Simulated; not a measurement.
input.yaml

```yaml
crystal:
  lattice:
    - [5.4220901661, 0.0, 0.0]
    - [-2.711045083, 4.6956678254, 0.0]
    - [0.0, 0.0, 3.2168220136]
  atoms:
    - { symbol: Sb, position: [1.0, 1.0, 1.0] }
    - { symbol: Sb, position: [0.3333333333, 0.6666666667, 0.5] }
    - { symbol: Sb, position: [0.6666666667, 0.3333333333, 0.5] }
hamiltonian:
  xc: r2scan
  pseudopotentials:
    kind: paw
    paw:
      Sb: "pseudopotentials/Sb.paw"
basis:
  ecutwfc: 500
  fft_grid_basis: typed
kpoints:
  mp_grid: { grid: [9, 9, 13], shift: [0, 0, 0] }
magnetization:
  spin_polarized: false
scf:
  occupations: { method: fermi_dirac, width: 0.1 }
```

and its output:

```
Engine: dft, x86_64-unknown-linux-gnu
Pseudopotentials: kind: paw
Pseudopotential: Sb, paw, valence charge 15, recommended cutoff 500 eV (meta_gga) 
Functional definition: r2SCAN
  parameter k0 = 0.174
  parameter k1 = 0.065
  parameter a1 = 4.9479
  exchange = r2scan_x(k0 = k0, k1 = k1, a1 = a1)
  correlation = r2scan_c
Crystal: 3 atoms, lattice volume = 81.901 Å³
Basis set: ecut = 500 eV, 2099 PW (Γ), exchange–correlation on 160×160×96 points (64 copies of the dense FFT grid, shifted against one another)
Bands: 27, of which v1, the nominal top of the filled ones, is band 23 counted from 1 (22 counted from 0)
Symmetry: 24 space group operations
Space group: P6/mmm (ITA 191), of the structure as read, at distance tolerance 4.3e-5 Å
k-points: 84 of 1053
Non-local potential: Sb, projectors of the file, l = 0: 2, l = 1: 2, l = 2: 2, l = 3: 2
PAW form: soft (Blöchl's): semilocal exchange-correlation on the pseudo side does not see the compensation charge
PAW frozen core: Sb, regenerated for the run's functional (the file was generated under x = pbe(κ = 0.804, μ = 0.2195149727645171), c = pbe(β = 0.06672455060314922))
PAW one-centre angular grid: Sb, 590 points (default); XC on 160 Gauss nodes
Initial density: superposition of atomic densities (neutral atoms: chi_scale 0, normalization atom), corrected by the library's trained network
Initial wavefunctions: pseudopotential atomic-orbital guess
Functional: x = r2scan, c = r2scan; τ floored in thin density (d = 2e-4 eV/Å³)
SCF iter   1: F=—  HF=-19496.251029 eV  |F-HF|=—  |Δ(HF+E_count)|=         —  Δρ=5.40e-3  dr2=1.42e-2  dr2_τ=7.18e-4  ethr=1.77e-3  ⟨swp⟩=6.4  Hψ=9967  notcnv=0
SCF iter   2: F=—  HF=-19496.277758 eV  |F-HF|=—  |Δ(HF+E_count)|=   2.67e-2  Δρ=2.76e-3  dr2=4.91e-3  dr2_τ=4.63e-5  ethr=3.15e-5  ⟨swp⟩=2.2  Hψ=4844  notcnv=0
SCF iter   3: F=—  HF=-19496.279734 eV  |F-HF|=—  |Δ(HF+E_count)|=   1.98e-3  Δρ=8.87e-4  dr2=4.46e-4  dr2_τ=2.49e-5  ethr=1.09e-5  ⟨swp⟩=2.0  Hψ=2904  notcnv=0
SCF iter   4: F=—  HF=-19496.279921 eV  |F-HF|=—  |Δ(HF+E_count)|=   1.88e-4  Δρ=1.56e-4  dr2=1.72e-5  dr2_τ=1.63e-7  ethr=9.92e-7  ⟨swp⟩=2.8  Hψ=4147  notcnv=0
SCF iter   5: F=—  HF=-19496.279946 eV  |F-HF|=—  |Δ(HF+E_count)|=   2.46e-5  Δρ=6.10e-5  dr2=2.38e-6  dr2_τ=7.86e-8  ethr=3.83e-8  ⟨swp⟩=2.0  Hψ=3361  notcnv=0
SCF iter   6: F=—  HF=-19496.279950 eV  |F-HF|=—  |Δ(HF+E_count)|=   4.02e-6  Δρ=1.69e-5  dr2=1.99e-7  dr2_τ=3.83e-9  ethr=5.30e-9  ⟨swp⟩=2.0  Hψ=3381  notcnv=0
SCF iter   7: F=-19496.279950 eV  HF=-19496.279950 eV  |F-HF|=1.32e-8  |Δ(HF+E_count)|=   4.16e-7  Δρ=4.57e-6  dr2=1.81e-8  dr2_τ=1.36e-10  ethr=2.22e-10  ⟨swp⟩=3.1  Hψ=5147  notcnv=0
SCF 1 converged in 7 iterations: F = -19496.279950 eV  dr2 = 1.81e-8
SCF converged after 7 iterations
Free energy (F): -19496.279950 eV
Harris-Foulkes:  -19496.279950 eV  (|F-HF|=1.32e-8)
Internal energy: -19496.224016 eV  (E = F + TS)
E sigma→0 (E₀):  -19496.251983 eV
Entropy (-TS):   -0.055934 eV (-18.645 meV/atom)
Fermi energy:    11.316813 eV
--- Per-component energies (eV) ---
  E_band       = -474.697368
  E_kinetic    = 616.943152
  E_local      = -4348.922088  (includes V_loc(G=0)·N_el)
  E_nonlocal   = 1086.981516
  E_hartree    = 1986.332899
  E_xc         = -381.282062
  E_vxc        = -307.785334  (∫ρ·V_xc dr)
  E_paw        = -13803.240875  (= ΣΔE_a)
  E_vpaw       = -1515.606059  (= ΣTr[D̂ρ^β])
  E_aug_tail   = -0.000002  (compensation charges beyond the density's cutoff)
  E_vtau       = 21.030042  (kinetic-family band-sum trace: ∫τ·v_τ [+ j·A + Jᵃ·Aᵃ] dr)
  E_ewald      = -4654.554668
  E_core_change = 1.518111  (= ΣΔE_core)
  E_smearing   = -0.055934  (= −TS)
  E_closure    = 0.000000  (closes the sum)
  Σ components = -19496.279950   (vs F -19496.279950, Δ=0.00e0)
```

Launched by

```sh
dft run input.yaml --threads 1 --pin off --max-ram 3584MiB --backend cpu --events-out ev --progress --plain --runs-dir out
```

On 1 thread of Intel(R) Xeon(R) Platinum 8259CL CPU @ 2.50GHz (Skylake/Cascade Lake) (shared host) this took about 20 s of wall time and 20 s of CPU time.
